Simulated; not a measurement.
input.yaml

```yaml
crystal:
  lattice:
    - [2.6953908822, 0.0, 0.0]
    - [-1.3476954411, 2.3342769771, 0.0]
    - [0.0, 0.0, 4.622486115]
  atoms:
    - { symbol: Pt, position: [0.3333333333, 0.6666666667, 0.25] }
    - { symbol: Pt, position: [0.6666666667, 0.3333333333, 0.75] }
hamiltonian:
  xc: pbesol
  pseudopotentials:
    kind: paw
    paw:
      Pt: "pseudopotentials/Pt.paw"
basis:
  ecutwfc: 420
  fft_grid_basis: typed
kpoints:
  mp_grid: { grid: [15, 15, 8], shift: [0, 0, 0] }
magnetization:
  spin_polarized: false
scf:
  occupations: { method: fermi_dirac, width: 0.1 }
  lower_state_search: "off"
output:
  stress: true
  write_density: true
  write_potential: true
  elf: true
  volumetric_format: npy
```

and its output:

```
Warning: the record states the generating functional pbe (its physics header spells it `PBE`), which answers neither for hamiltonian.xc's functional nor for the pbesol family's — results may be inconsistent (PPs are generated against a specific XC)
Engine: dft, aarch64-unknown-linux-gnu
Pseudopotentials: kind: paw
Pseudopotential: Pt, paw, valence charge 18, recommended cutoff 420 eV (normal) 
Functional definition: PBEsol
  exchange = pbesol_x
  correlation = pbesol_c
Crystal: 2 atoms, lattice volume = 29.084 Å³
Basis set: ecut = 420 eV, 549 PW (Γ)
Bands: 22, of which v1, the nominal top of the filled ones, is band 18 counted from 1 (17 counted from 0)
Symmetry: 24 space group operations
Space group: P63/mmc (ITA 194), of the structure as read, at distance tolerance 3.1e-5 Å
k-points: 135 of 1800
Non-local potential: Pt, projectors of the file, l = 0: 3, l = 1: 2, l = 2: 2, l = 3: 1
PAW form: soft (Blöchl's): semilocal exchange-correlation on the pseudo side does not see the compensation charge
PAW frozen core: Pt, regenerated for the run's functional, and the local potential with it (the file was generated under x = pbe(κ = 0.804, μ = 0.2195149727645171), c = pbe(β = 0.06672455060314922))
PAW one-centre angular grid: Pt, 590 points (default); XC on 64 Gauss nodes
Initial density: superposition of atomic densities (neutral atoms: chi_scale 0, normalization atom), corrected by the library's trained network
Initial wavefunctions: pseudopotential atomic-orbital guess
Functional: x = pbesol(κ = 0.804, μ = 0.12345679012345678), c = pbesol(β = 0.046)
SCF iter   1: F=—  HF=-24767.525869 eV  |F-HF|=—  |Δ(HF+E_count)|=         —  Δρ=8.95e-3  dr2=1.51e-2  ethr=1.77e-3  ⟨swp⟩=5.0  Hψ=11714  notcnv=0
SCF iter   2: F=—  HF=-24767.524558 eV  |F-HF|=—  |Δ(HF+E_count)|=   1.31e-3  Δρ=4.52e-3  dr2=3.95e-3  ethr=4.21e-5  ⟨swp⟩=2.1  Hψ=4818  notcnv=0
SCF iter   3: F=—  HF=-24767.523742 eV  |F-HF|=—  |Δ(HF+E_count)|=   8.16e-4  Δρ=6.64e-4  dr2=7.08e-5  ethr=1.10e-5  ⟨swp⟩=2.0  Hψ=4231  notcnv=0
SCF iter   4: F=—  HF=-24767.523750 eV  |F-HF|=—  |Δ(HF+E_count)|=   8.22e-6  Δρ=1.05e-4  dr2=2.66e-6  ethr=1.97e-7  ⟨swp⟩=1.5  Hψ=3752  notcnv=0
SCF iter   5: F=—  HF=-24767.523750 eV  |F-HF|=—  |Δ(HF+E_count)|=   7.52e-8  Δρ=2.88e-5  dr2=1.44e-7  ethr=7.38e-9  ⟨swp⟩=2.2  Hψ=5400  notcnv=0
SCF iter   6: F=-24767.523750 eV  HF=-24767.523750 eV  |F-HF|=2.88e-9  |Δ(HF+E_count)|=   3.40e-8  Δρ=6.35e-6  dr2=8.69e-9  ethr=2.78e-10  ⟨swp⟩=7.2  Hψ=17365  notcnv=0
SCF 1 converged in 6 iterations: F = -24767.523750 eV  dr2 = 8.69e-9
SCF converged after 6 iterations
Free energy (F): -24767.523750 eV
Harris-Foulkes:  -24767.523750 eV  (|F-HF|=2.88e-9)
Internal energy: -24767.417307 eV  (E = F + TS)
E sigma→0 (E₀):  -24767.470529 eV
Entropy (-TS):   -0.106442 eV (-53.221 meV/atom)
Fermi energy:    24.366629 eV
--- Per-component energies (eV) ---
  E_band       = -228.230943
  E_kinetic    = 1279.520549
  E_local      = -2834.974663  (includes V_loc(G=0)·N_el)
  E_nonlocal   = 406.121878
  E_hartree    = 1055.218444
  E_xc         = -522.192190
  E_vxc        = -606.825765  (∫ρ·V_xc dr)
  E_paw        = -18633.018400  (= ΣΔE_a)
  E_vpaw       = -582.505791  (= ΣTr[D̂ρ^β])
  E_aug_tail   = 0.000332  (compensation charges beyond the density's cutoff)
  E_ewald      = -5518.667221
  E_core_change = 0.573962  (= ΣΔE_core)
  E_smearing   = -0.106442  (= −TS)
  E_closure    = 0.000000  (closes the sum)
  Σ components = -24767.523750   (vs F -24767.523750, Δ=0.00e0)
--- Stress (GPa, compression-positive) ---
       13.161857       0.000000       0.000000
       -0.000000      13.161857       0.000000
        0.000000       0.000000      12.399190
  P = ⅓ Tr σ = 12.9076 GPa (129.076 kbar)
--- Band table (eV; the first three rows and the last of 135) ---
  k-point 0: bands = ["-74.2972", "-74.2661", "-28.6453", "-28.3052", "-28.3052", "-28.2469", "-28.2469", "-28.1735", "13.6596", "16.4413", "19.9182", "20.4391", "20.4391", "20.8863", "20.8863", "22.1896", "22.1896", "23.2669", "24.0939", "24.0939", "29.7289", "39.1642"]
  k-point 1: bands = ["-74.2960", "-74.2673", "-28.6278", "-28.3030", "-28.3030", "-28.2491", "-28.2491", "-28.1919", "13.8084", "16.4302", "19.8741", "20.4115", "20.4115", "20.8367", "20.8367", "22.3126", "22.3126", "22.6433", "24.0661", "24.0661", "30.6045", "38.7478"]
  k-point 2: bands = ["-74.2926", "-74.2706", "-28.5777", "-28.2967", "-28.2967", "-28.2555", "-28.2555", "-28.2442", "14.2351", "16.3557", "19.7710", "20.3677", "20.3677", "20.7106", "20.7106", "21.4336", "22.6277", "22.6277", "23.9640", "23.9640", "32.5858", "38.3022"]
  k-point 134: bands = ["-74.2437", "-74.2437", "-28.6711", "-28.6711", "-28.6227", "-28.6227", "-28.2897", "-28.2897", "18.4937", "18.4937", "19.1770", "19.1770", "20.1778", "20.1778", "21.6140", "21.6140", "24.1498", "24.1498", "31.2249", "31.2249", "31.4313", "31.4313"]
```

Cost: the PBEsol equation of state behind this (2 atoms in its input) took 2.5 s of wall time on 2 threads of Arm Neoverse V1. The host was shared, so the time is rough. The program was a development build.
